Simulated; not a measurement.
What a trial cell of CsGe relaxes into

Level of theory: DFT PBE, scalar-relativistic, plane waves, PAW. Cutoff 420 eV, Γ-centred k mesh, Gaussian smearing, no spin polarisation in the final step.

The start puts CsGe on the rock salt structure type (Fm-3m, No. 225), with Cs in place of Na, Ge in place of Cl, at a guessed volume.

```
CELL_PARAMETERS angstrom
0.00000 3.49537 3.49537
3.49537 0.00000 3.49537
3.49537 3.49537 0.00000
ATOMIC_POSITIONS crystal
Cs 0.00000 0.00000 0.00000
Ge 0.50000 0.50000 0.50000
```

Cell and atoms relax at zero pressure; the relaxation can't lower the symmetry of the start.

Formation energies are uncorrected and refer to the elements' standard structures at the same level.

**Question.** Describe the relaxed structure.

**Answer.** It keeps Fm-3m (No. 225). The result has the rock salt structure. Conventional cell: a = 7.535 Å. Cs is coordinated by 6 Ge at 3.77 Å; Ge has 6 Cs at 3.77 Å.

```
Cs Ge
1.0
     0.00000    3.76732    3.76732
     3.76732    0.00000    3.76732
     3.76732    3.76732    0.00000
Cs Ge
1 1
Direct
  0.00000 0.00000 0.00000
  0.50000 0.50000 0.50000
```

**Question.** What are its volume, energy, density and gap?

**Answer.** The volume per atom is 53.47 Å³ and the density is 3.19 g/cm³. The energy over the elements is 0.92 eV/atom and the gap on the 14×14×14 mesh is 0 eV (a metal).

The final run used a 14×14×14 mesh on its 2-atom cell and 0.10 eV smearing. The k mesh leaves about 4 meV/atom of noise in metals. Symmetry constrained the relaxation, so the result can be a saddle point. The steps took roughly 50 core-seconds in all.

Cost: 3 runs of about 0.78 core-minutes in all, on Intel Xeon 6975P-C (Granite Rapids) (shared hosts).